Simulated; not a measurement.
Crystal: GePd.

```xyz
2
Lattice="3.1717 0.0000 0.0000 0.0000 3.1717 0.0000 0.0000 0.0000 3.1717" Properties=species:S:1:pos:R:3 pbc="T T T"
Ge    0.0000    0.0000    0.0000
Pd    1.5858    1.5858    1.5858
```

The cell was built by a generator and needn't be a form met in nature.

Base run:

- Program: an electronic-structure code
- Functional: r2SCAN
- Potentials or basis: built-in PAW
- Cutoff: 500 eV (not typed: the program's choice for these potentials)
- k mesh: 8 × 8 × 8
- Occupations: fermi-dirac, width 0.05 eV
- Spin: no spin polarisation
- Hubbard terms: Pd d U = 6 eV

Its results: band gap on the k mesh none (metal or under the smearing width); pressure -1.1 GPa.

Q: The run is repeated on the same cell with these changes: hubbard terms from Pd d U = 6 eV to none; hubbard projectors from ortho-atomic (the default) to none. What comes out?

A: Band gap on the k mesh none (metal or under the smearing width); pressure -3.5 GPa.

Caveats: the PAW data sets come from PBE, with cores solved anew for the run's functional, which leaves a small shift of forces and pressure; the density of states is complete only up to the lowest level of the last band computed; U without spin polarisation on a metal has little footing (some runs); the U is typed as a test and isn't derived for this compound (some runs).

Run times: of two timed runs behind this (inputs of 2 atoms), the shorter took 3.4 s of wall time and the longer 5.1 s, on 2 threads of Intel Xeon Platinum 8259CL (Skylake/Cascade Lake). Launch command: `dft run input.yaml --threads 2 --pin off --max-ram 5632MiB --backend cpu --events-out ev --progress --plain --runs-dir out`. The hosts were shared, and the program was a development build.
